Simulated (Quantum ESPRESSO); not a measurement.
# GaP (F-43m): tuning a phonon run for speed, part 5 of 6

Wanted: the cheapest sound settings for the phonons of GaP (F-43m).

Quantum ESPRESSO 7.5; DFT LDA, scalar-relativistic, plane waves, PseudoDojo norm-conserving pseudopotentials.

So far. Step 28 (Zone-centre response, nosym): The highest optical mode without the LO-TO term lies at 365.2 cm⁻¹, +0.0 from the run before; 59 response iterations. Step 30 (Linear response at Γ, cg): The highest optical mode without the LO-TO term lies at 365.2 cm⁻¹, +0.0 from the run before; 25 response iterations. The relaxed cell has a = 5.387 Å (conventional setting).

### 32. Linear response at Γ, paro

It starts from a fresh copy of the ground state of step 31.

Input file ph.in:

```
phonons
 &inputph
    prefix='x',
    outdir='./tmp',
    fildyn='s.dyn',
    tr2_ph=1.0d-18,
    epsil=.true.,
 /
0.000000000000 0.000000000000 0.000000000000
```

Started as:

```
OMP_NUM_THREADS=1 mpirun -n 32 ph.x -nk 16 -in ph.in > ph.out
```

Output:

```text
[banners, grids, parts of the stress and lines that vanish by symmetry left out]
[banner, memory and clock lines left out]
Program PHONON v.7.5

[...]
Exchange-correlation= PW
                           (   1   4   0   0   0   0   0)
[...]
kinetic-energy cut-off    =      80.0000  Ry
     charge density cut-off    =     320.0000  Ry
     convergence threshold     =      1.0E-18
[...]
Exchange-correlation= PW
                           (   1   4   0   0   0   0   0)
[...]
q = (   0.0000000   0.0000000   0.0000000 )
     25 Sym.Ops. (with q -> -q+G )
     G cutoff =  840.1492  (  12802 G-vectors)     FFT grid: ( 45, 45, 45)
     number of k points=    29
[...]
Mode symmetry, T_d (-43m)  point group:
[...]
Dielectric constant
[...]
End of electric fields calculation
          Dielectric constant in cartesian axis
          (      11.587906670      -0.000000000       0.000000000 )
[...]
Ey  (        0.00000        2.04106        0.00000 )
      Ez  (       -0.00000       -0.00000        2.04106 )
           atom    2  P     Mean Z*:       -2.16062
      Ex  (       -2.16062       -0.00000       -0.00000 )
      Ey  (       -0.00000       -2.16062        0.00000 )
      Ez  (        0.00000        0.00000       -2.16062 )
          Effective charges Sum: Mean:       -0.11956
[...]
Effective charges (d Force / dE) in cartesian axis with asr applied:
           atom    1  Ga    Mean Z*:        2.10084
[...]
atom    2  P     Mean Z*:       -2.10084
[...]
q = (    0.000000000   0.000000000   0.000000000 )
[...]
freq (    1) =      -0.063743 [THz] =      -2.126245 [cm-1]
     freq (    2) =      -0.063743 [THz] =      -2.126245 [cm-1]
     freq (    3) =      -0.063743 [THz] =      -2.126245 [cm-1]
     freq (    4) =      10.949652 [THz] =     365.241089 [cm-1]
     freq (    5) =      10.949652 [THz] =     365.241089 [cm-1]
     freq (    6) =      10.949652 [THz] =     365.241089 [cm-1]
[...]
Mode symmetry, T_d (-43m)  point group:
     freq (   1-   3) =         -2.1  [cm-1]   --> T_2  G_15 P_4   I+R
     freq (   4-   6) =        365.2  [cm-1]   --> T_2  G_15 P_4   I+R
```

It took 59 s on 32 MPI ranks of Arm Neoverse N1, host not shared.

The highest optical mode without the LO-TO term lies at 365.2 cm⁻¹, -0.0 from the run before; 25 response iterations.

### 33. Ground state, ndim4

Input file scf.in:

```
 &control
    calculation='scf',
    prefix='x',
    outdir='./tmp',
    pseudo_dir='./pseudo',
    tprnfor=.true.,
    tstress=.true.,
 /
 &system
    ibrav=2,
    celldm(1)=10.18082769,
    nat=2,
    ntyp=2,
    ecutwfc=80.0,
    occupations='fixed',
    nbnd=11,
 /
 &electrons
    conv_thr=1.0d-12,
    mixing_beta=0.7,
    electron_maxstep=100,
    diago_david_ndim=4,
 /
ATOMIC_SPECIES
 Ga     69.7230  Ga.upf
 P      30.9738  P.upf
ATOMIC_POSITIONS crystal
 Ga     0.000000000   0.000000000   0.000000000
 P      0.250000000   0.250000000   0.250000000
K_POINTS automatic
 8 8 8 0 0 0
```

Started as:

```
OMP_NUM_THREADS=1 mpirun -n 32 pw.x -nk 16 -in scf.in > scf.out
```

Output:

```text
[banners, grids, parts of the stress and lines that vanish by symmetry left out]
[banner, memory and clock lines left out]
Program PWSCF v.7.5

[...]
kinetic-energy cutoff     =      80.0000  Ry
     charge density cutoff     =     320.0000  Ry
     scf convergence threshold =      1.0E-12
[...]
Exchange-correlation= SLA  PW   NOGX NOGC
                           (   1   4   0   0   0   0   0)
[...]
24 Sym. Ops. (no inversion) found
[...]
number of k points=    29
[...]
End of self-consistent calculation
[...]
highest occupied, lowest unoccupied level (ev):     7.8252    9.2629
!    total energy              =    -166.69867242 Ry
[...]
convergence has been achieved in   9 iterations
[...]
atom    1 type  1   force =     0.00000000   -0.00000000   -0.00000000
     atom    2 type  2   force =    -0.00000000    0.00000000    0.00000000
     Total force =     0.000000     Total SCF correction =     0.000000
[...]
total   stress  (Ry/bohr**3)                   (kbar)     P=       -0.29
[...]
XML data file, charge density, pseudopotentials, collected wavefunctions
```

Run time: 2.8 s. Hardware: 32 MPI ranks; 86 s of CPU time.

### 34. Zone-centre response, ndim4

It starts from a fresh copy of the ground state of step 33.

ph.in is that of step 32.

Started as:

```
OMP_NUM_THREADS=1 mpirun -n 32 ph.x -nk 16 -in ph.in > ph.out
```

Output:

```text
[banners, grids, parts of the stress and lines that vanish by symmetry left out]
[banner, memory and clock lines left out]
Program PHONON v.7.5

[...]
Exchange-correlation= PW
                           (   1   4   0   0   0   0   0)
[...]
kinetic-energy cut-off    =      80.0000  Ry
     charge density cut-off    =     320.0000  Ry
     convergence threshold     =      1.0E-18
[...]
Exchange-correlation= PW
                           (   1   4   0   0   0   0   0)
[...]
q = (   0.0000000   0.0000000   0.0000000 )
     25 Sym.Ops. (with q -> -q+G )
     G cutoff =  840.1492  (  12802 G-vectors)     FFT grid: ( 45, 45, 45)
     number of k points=    29
[...]
Mode symmetry, T_d (-43m)  point group:
[...]
Dielectric constant
[...]
End of electric fields calculation
          Dielectric constant in cartesian axis
          (      11.587913081       0.000000000      -0.000000000 )
[...]
Ey  (       -0.00000        2.04106        0.00000 )
      Ez  (       -0.00000        0.00000        2.04106 )
           atom    2  P     Mean Z*:       -2.16062
      Ex  (       -2.16062       -0.00000       -0.00000 )
      Ey  (       -0.00000       -2.16062       -0.00000 )
      Ez  (       -0.00000       -0.00000       -2.16062 )
          Effective charges Sum: Mean:       -0.11956
[...]
Effective charges (d Force / dE) in cartesian axis with asr applied:
           atom    1  Ga    Mean Z*:        2.10084
[...]
atom    2  P     Mean Z*:       -2.10084
[...]
q = (    0.000000000   0.000000000   0.000000000 )
[...]
freq (    1) =      -0.085564 [THz] =      -2.854124 [cm-1]
     freq (    2) =      -0.085564 [THz] =      -2.854124 [cm-1]
     freq (    3) =      -0.085564 [THz] =      -2.854124 [cm-1]
     freq (    4) =      10.949585 [THz] =     365.238846 [cm-1]
     freq (    5) =      10.949585 [THz] =     365.238846 [cm-1]
     freq (    6) =      10.949585 [THz] =     365.238846 [cm-1]
[...]
Mode symmetry, T_d (-43m)  point group:
     freq (   1-   3) =         -2.9  [cm-1]   --> T_2  G_15 P_4   I+R
     freq (   4-   6) =        365.2  [cm-1]   --> T_2  G_15 P_4   I+R
```

Wall time 59 s (32 MPI ranks).

The highest optical mode without the LO-TO term lies at 365.2 cm⁻¹, +0.0 from the run before; 25 response iterations.

### 35. Self-consistent run for the response, nmix2

Edit scf.in of step 33 so:

```diff
@@ -21,3 +21,2 @@
     electron_maxstep=100,
-    diago_david_ndim=4,
  /
```

Started as:

```
OMP_NUM_THREADS=1 mpirun -n 32 pw.x -nk 16 -in scf.in > scf.out
```

Output:

```text
[banners, grids, parts of the stress and lines that vanish by symmetry left out]
[banner, memory and clock lines left out]
Program PWSCF v.7.5

[...]
kinetic-energy cutoff     =      80.0000  Ry
     charge density cutoff     =     320.0000  Ry
     scf convergence threshold =      1.0E-12
[...]
Exchange-correlation= SLA  PW   NOGX NOGC
                           (   1   4   0   0   0   0   0)
[...]
24 Sym. Ops. (no inversion) found
[...]
number of k points=    29
[...]
End of self-consistent calculation
[...]
highest occupied, lowest unoccupied level (ev):     7.8252    9.2629
!    total energy              =    -166.69867242 Ry
[...]
convergence has been achieved in  10 iterations
[...]
atom    1 type  1   force =    -0.00000000    0.00000000   -0.00000000
     atom    2 type  2   force =     0.00000000   -0.00000000    0.00000000
     Total force =     0.000000     Total SCF correction =     0.000000
[...]
total   stress  (Ry/bohr**3)                   (kbar)     P=       -0.29
[...]
XML data file, charge density, pseudopotentials, collected wavefunctions
```

Elapsed: 3.4 s, on 32 MPI ranks.

### 36. Zone-centre response, nmix2

It starts from a fresh copy of the ground state of step 35.

Edit ph.in of step 34 so:

```diff
@@ -7,2 +7,3 @@
     epsil=.true.,
+    nmix_ph=2,
  /
```

Started as:

```
OMP_NUM_THREADS=1 mpirun -n 32 ph.x -nk 16 -in ph.in > ph.out
```

Output:

```text
[banners, grids, parts of the stress and lines that vanish by symmetry left out]
[banner, memory and clock lines left out]
Program PHONON v.7.5

[...]
Exchange-correlation= PW
                           (   1   4   0   0   0   0   0)
[...]
kinetic-energy cut-off    =      80.0000  Ry
     charge density cut-off    =     320.0000  Ry
     convergence threshold     =      1.0E-18
[...]
Exchange-correlation= PW
                           (   1   4   0   0   0   0   0)
[...]
q = (   0.0000000   0.0000000   0.0000000 )
     25 Sym.Ops. (with q -> -q+G )
     G cutoff =  840.1492  (  12802 G-vectors)     FFT grid: ( 45, 45, 45)
     number of k points=    29
[...]
Mode symmetry, T_d (-43m)  point group:
[...]
Dielectric constant
[...]
End of electric fields calculation
          Dielectric constant in cartesian axis
          (      11.587915440       0.000000000       0.000000000 )
[...]
Ey  (        0.00000        2.04097       -0.00000 )
      Ez  (        0.00000       -0.00000        2.04097 )
           atom    2  P     Mean Z*:       -2.16061
      Ex  (       -2.16061       -0.00000       -0.00000 )
      Ey  (       -0.00000       -2.16061       -0.00000 )
      Ez  (       -0.00000       -0.00000       -2.16061 )
          Effective charges Sum: Mean:       -0.11964
[...]
Effective charges (d Force / dE) in cartesian axis with asr applied:
           atom    1  Ga    Mean Z*:        2.10079
[...]
atom    2  P     Mean Z*:       -2.10079
[...]
q = (    0.000000000   0.000000000   0.000000000 )
[...]
freq (    1) =       0.105252 [THz] =       3.510829 [cm-1]
     freq (    2) =       0.105252 [THz] =       3.510829 [cm-1]
     freq (    3) =       0.105252 [THz] =       3.510829 [cm-1]
     freq (    4) =      10.949775 [THz] =     365.245176 [cm-1]
     freq (    5) =      10.949775 [THz] =     365.245176 [cm-1]
     freq (    6) =      10.949775 [THz] =     365.245176 [cm-1]
[...]
Mode symmetry, T_d (-43m)  point group:
     freq (   1-   3) =          3.5  [cm-1]   --> T_2  G_15 P_4   I+R
     freq (   4-   6) =        365.2  [cm-1]   --> T_2  G_15 P_4   I+R
```

Elapsed: 68 s, on 32 MPI ranks; 36 min of CPU time.

The highest optical mode without the LO-TO term lies at 365.2 cm⁻¹, +0.0 from the run before; 29 response iterations.

### 37. Self-consistent run for the response, nmix12

scf.in is that of step 35.

Started as:

```
OMP_NUM_THREADS=1 mpirun -n 32 pw.x -nk 16 -in scf.in > scf.out
```

Output:

```text
[banners, grids, parts of the stress and lines that vanish by symmetry left out]
[banner, memory and clock lines left out]
Program PWSCF v.7.5

[...]
kinetic-energy cutoff     =      80.0000  Ry
     charge density cutoff     =     320.0000  Ry
     scf convergence threshold =      1.0E-12
[...]
Exchange-correlation= SLA  PW   NOGX NOGC
                           (   1   4   0   0   0   0   0)
[...]
24 Sym. Ops. (no inversion) found
[...]
number of k points=    29
[...]
End of self-consistent calculation
[...]
highest occupied, lowest unoccupied level (ev):     7.8252    9.2629
!    total energy              =    -166.69867242 Ry
[...]
convergence has been achieved in  10 iterations
[...]
atom    1 type  1   force =    -0.00000000    0.00000000   -0.00000000
     atom    2 type  2   force =     0.00000000   -0.00000000    0.00000000
     Total force =     0.000000     Total SCF correction =     0.000000
[...]
total   stress  (Ry/bohr**3)                   (kbar)     P=       -0.29
[...]
XML data file, charge density, pseudopotentials, collected wavefunctions
```

Run time: 3.4 s. Hardware: 32 MPI ranks.

### 38. Linear response at Γ, nmix12

It starts from a fresh copy of the ground state of step 37.

Edit ph.in of step 36 so:

```diff
@@ -7,3 +7,3 @@
     epsil=.true.,
-    nmix_ph=2,
+    nmix_ph=12,
  /
```

Started as:

```
OMP_NUM_THREADS=1 mpirun -n 32 ph.x -nk 16 -in ph.in > ph.out
```

Output:

```text
[banners, grids, parts of the stress and lines that vanish by symmetry left out]
[banner, memory and clock lines left out]
Program PHONON v.7.5

[...]
Exchange-correlation= PW
                           (   1   4   0   0   0   0   0)
[...]
kinetic-energy cut-off    =      80.0000  Ry
     charge density cut-off    =     320.0000  Ry
     convergence threshold     =      1.0E-18
[...]
Exchange-correlation= PW
                           (   1   4   0   0   0   0   0)
[...]
q = (   0.0000000   0.0000000   0.0000000 )
     25 Sym.Ops. (with q -> -q+G )
     G cutoff =  840.1492  (  12802 G-vectors)     FFT grid: ( 45, 45, 45)
     number of k points=    29
[...]
Mode symmetry, T_d (-43m)  point group:
[...]
Dielectric constant
[...]
End of electric fields calculation
          Dielectric constant in cartesian axis
          (      11.587916402       0.000000000       0.000000000 )
[...]
Ey  (       -0.00000        2.04105        0.00000 )
      Ez  (       -0.00000        0.00000        2.04105 )
           atom    2  P     Mean Z*:       -2.16062
      Ex  (       -2.16062        0.00000        0.00000 )
      Ey  (        0.00000       -2.16062        0.00000 )
      Ez  (        0.00000        0.00000       -2.16062 )
          Effective charges Sum: Mean:       -0.11957
[...]
Effective charges (d Force / dE) in cartesian axis with asr applied:
           atom    1  Ga    Mean Z*:        2.10083
[...]
atom    2  P     Mean Z*:       -2.10083
[...]
q = (    0.000000000   0.000000000   0.000000000 )
[...]
freq (    1) =      -0.015510 [THz] =      -0.517354 [cm-1]
     freq (    2) =      -0.015510 [THz] =      -0.517354 [cm-1]
     freq (    3) =      -0.015510 [THz] =      -0.517354 [cm-1]
     freq (    4) =      10.949709 [THz] =     365.242990 [cm-1]
     freq (    5) =      10.949709 [THz] =     365.242990 [cm-1]
     freq (    6) =      10.949709 [THz] =     365.242990 [cm-1]
[...]
Mode symmetry, T_d (-43m)  point group:
     freq (   1-   3) =         -0.5  [cm-1]   --> T_2  G_15 P_4   I+R
     freq (   4-   6) =        365.2  [cm-1]   --> T_2  G_15 P_4   I+R
```

Elapsed: 60 s, on 32 MPI ranks.

The highest optical mode without the LO-TO term lies at 365.2 cm⁻¹, -0.0 from the run before; 25 response iterations.

### 39. Ground state, reduce_io

scf.in is that of step 37.

Started as:

```
OMP_NUM_THREADS=1 mpirun -n 32 pw.x -nk 16 -in scf.in > scf.out
```

Output:

```text
[banners, grids, parts of the stress and lines that vanish by symmetry left out]
[banner, memory and clock lines left out]
Program PWSCF v.7.5

[...]
kinetic-energy cutoff     =      80.0000  Ry
     charge density cutoff     =     320.0000  Ry
     scf convergence threshold =      1.0E-12
[...]
Exchange-correlation= SLA  PW   NOGX NOGC
                           (   1   4   0   0   0   0   0)
[...]
24 Sym. Ops. (no inversion) found
[...]
number of k points=    29
[...]
End of self-consistent calculation
[...]
highest occupied, lowest unoccupied level (ev):     7.8252    9.2629
!    total energy              =    -166.69867242 Ry
[...]
convergence has been achieved in  10 iterations
[...]
atom    1 type  1   force =    -0.00000000    0.00000000   -0.00000000
     atom    2 type  2   force =     0.00000000   -0.00000000    0.00000000
     Total force =     0.000000     Total SCF correction =     0.000000
[...]
total   stress  (Ry/bohr**3)                   (kbar)     P=       -0.29
[...]
XML data file, charge density, pseudopotentials, collected wavefunctions
```

Wall time 3.4 s (32 MPI ranks).

### 40. Zone-centre response, reduce_io

It starts from a fresh copy of the ground state of step 39.

Edit ph.in of step 38 so:

```diff
@@ -7,3 +7,3 @@
     epsil=.true.,
-    nmix_ph=12,
+    reduce_io=.true.,
  /
```

Started as:

```
OMP_NUM_THREADS=1 mpirun -n 32 ph.x -nk 16 -in ph.in > ph.out
```

Output:

```text
[banners, grids, parts of the stress and lines that vanish by symmetry left out]
[banner, memory and clock lines left out]
Program PHONON v.7.5

[...]
Exchange-correlation= PW
                           (   1   4   0   0   0   0   0)
[...]
kinetic-energy cut-off    =      80.0000  Ry
     charge density cut-off    =     320.0000  Ry
     convergence threshold     =      1.0E-18
[...]
Exchange-correlation= PW
                           (   1   4   0   0   0   0   0)
[...]
q = (   0.0000000   0.0000000   0.0000000 )
     25 Sym.Ops. (with q -> -q+G )
     G cutoff =  840.1492  (  12802 G-vectors)     FFT grid: ( 45, 45, 45)
     number of k points=    29
[...]
Mode symmetry, T_d (-43m)  point group:
[...]
Dielectric constant
[...]
End of electric fields calculation
          Dielectric constant in cartesian axis
          (      11.587916466      -0.000000000      -0.000000000 )
[...]
Ey  (       -0.00000        2.04106        0.00000 )
      Ez  (       -0.00000        0.00000        2.04106 )
           atom    2  P     Mean Z*:       -2.16062
      Ex  (       -2.16062        0.00000        0.00000 )
      Ey  (        0.00000       -2.16062        0.00000 )
      Ez  (        0.00000        0.00000       -2.16062 )
          Effective charges Sum: Mean:       -0.11956
[...]
Effective charges (d Force / dE) in cartesian axis with asr applied:
           atom    1  Ga    Mean Z*:        2.10084
[...]
atom    2  P     Mean Z*:       -2.10084
[...]
q = (    0.000000000   0.000000000   0.000000000 )
[...]
freq (    1) =       0.037737 [THz] =       1.258763 [cm-1]
     freq (    2) =       0.037737 [THz] =       1.258763 [cm-1]
     freq (    3) =       0.037737 [THz] =       1.258763 [cm-1]
     freq (    4) =      10.949754 [THz] =     365.244490 [cm-1]
     freq (    5) =      10.949754 [THz] =     365.244490 [cm-1]
     freq (    6) =      10.949754 [THz] =     365.244490 [cm-1]
[...]
Mode symmetry, T_d (-43m)  point group:
     freq (   1-   3) =          1.3  [cm-1]   --> T_2  G_15 P_4   I+R
     freq (   4-   6) =        365.2  [cm-1]   --> T_2  G_15 P_4   I+R
```

Run time: 58 s. Hardware: 32 MPI ranks.

The highest optical mode without the LO-TO term lies at 365.2 cm⁻¹, +0.0 from the run before; 25 response iterations.

(Continued in part 6 of 6.)

[Host names and launcher messages were left out of these logs when they were recorded.]

[Logs are printed without paths, hosts, clocks, repeated set-up lines and the standing remarks that a program may print on its own settings, such as how far it seeks lower states.]

[Hosts, paths, dates, database ids (printed as entryN), source tags and the programs' standing remarks are cut or masked in the printed files.]
